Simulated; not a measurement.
CrOS, CrOSe, CrOTe: one prototype (Janus 1T monolayer), with S, Se, Te on the same site. Each was relaxed with r2SCAN in a plane-wave code, and the gaps are read on those cells (d direct, i indirect). The cells were built from prototypes, so some may not be known phases; spin polarisation is off.

| compound | a (Å) | gap, PBE (eV) | gap, r2SCAN (eV) |
| --- | --- | --- | --- |
| CrOSe | 3.022 | none (overlap 0.70) | none (overlap 0.74) |
| CrOTe | 3.136 | none (overlap 1.11) | none (overlap 1.20) |

Problem. Fill in the row for CrOS.

Solution.
```csv
compound,a (Å),"gap, PBE (eV)","gap, r2SCAN (eV)"
CrOS,2.924,none (overlap 0.05),0
```
Cr has 3 O at 1.91 Å and 3 S at 2.30 Å; O has 3 Cr at 1.91 Å; S has 3 Cr at 2.30 Å.

No spin-orbit coupling is included; it can move band edges with weight on the heavy atoms by tenths of an eV.

Overlapping bands make a metal at that level, for which these meshes are coarse; small forces, stresses and energy differences are uncertain.

For some runs the program warns that the potential is rough where the density is thin, which bears on empty states near the vacuum.

Timing: 12 timed runs behind this (inputs of 3 atoms) needed 3.4 to 37 s of wall time each (median 16 s), on 4 threads of Arm Neoverse V1 or Arm Neoverse V2. For example: PBE band structure (3 runs), 3.4 to 7.1 s each; PBE relaxation (3 runs), 21 to 37 s each. This isn't a like-for-like benchmark. The hosts were shared with other jobs. The program was a development build.
